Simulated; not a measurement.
## BiTe, relaxed from a wurtzite start to space group P6_3/mmc (read at 0.02 Å)

Method: PBE, scalar-relativistic; no spin polarisation; PAW, 420 eV, Γ-centred 8×8×4 mesh, 0.05 eV Gaussian smearing; PAW files: the program's generated set soft_2.

```
CELL_PARAMETERS angstrom
5.50608 0.00000 0.00000
-2.75304 4.76840 0.00000
0.00000 0.00000 6.44298
ATOMIC_POSITIONS crystal
Bi 0.66667 0.33333 0.06260
Bi 0.33333 0.66667 0.56260
Te 0.66667 0.33333 0.56260
Te 0.33333 0.66667 0.06260
```

The start was a prototype's sites filled with these elements. The Crystallography Open Database lists the compound in space groups P-3m1, Fm-3m (rock salt), so this is a trial structure.

The geometry was relaxed with PBE and stays fixed; the gap of the first row includes a band path, the others are on their meshes. A negative pressure means that the level wants a smaller cell.

```tsv
level	k-mesh	gap (eV)	P (GPa)	rough cost (core-min)
PBE	8×8×4	metal	0.0	–
```

**Question.** And under PBEsol (8×8×4): gap, pressure?

**Answer.** Gap zero (metallic), pressure -1.8 GPa; cost of the order of 13 core-seconds.

**Question.** What do the gap and the pressure become under LDA (8×8×4)?

**Answer.** Gap zero (metallic), pressure -2.6 GPa; cost about 13 core-seconds.

**Question.** And under PBE with spin–orbit coupling (8×8×4): gap, pressure?

**Answer.** Gap zero (metallic), pressure 1.3 GPa; cost of the order of 120 core-seconds.

**Question.** What do the gap and the pressure become under HSE06 (4×4×4)?

**Answer.** Gap zero (metallic), pressure -1.2 GPa; cost about 2.6 core-minutes.

**Question.** Give the gap and the pressure for r²SCAN (8×8×4, 500 eV).

**Answer.** Gap zero (metallic), pressure -0.7 GPa; cost roughly 30 core-seconds.

**Reading the ladder.**

To first order a pressure P at this geometry moves the equilibrium volume by ΔV/V ≈ P/B0, with B0 = 33 GPa from PBE's equation of state: PBE with spin–orbit coupling 1.30/33.5 = +3.9 %, about 43.9 Å³/atom; r²SCAN −0.66/33.5 = −2.0 %, about 41.5 Å³/atom; PBEsol −1.75/33.5 = −5.2 %, about 40.1 Å³/atom; LDA −2.62/33.5 = −7.8 %, about 39.0 Å³/atom; HSE06 −1.25/33.5 = −3.7 %, about 40.7 Å³/atom (from 42.29). These are estimates, not relaxations, and those over 6 % overshoot where the cell shrinks, since it stiffens.

The pressures rise from LDA over PBEsol to PBE. The gradient terms favour an uneven density and so weaken the binding; PBEsol's are smaller than PBE's, and LDA has none.

The hybrid's mesh is coarser. The hybrid's pressure is less tightly converged. Pressures are a third of the stress tensor's trace; costs are rough, on shared cores (Arm Neoverse V2).
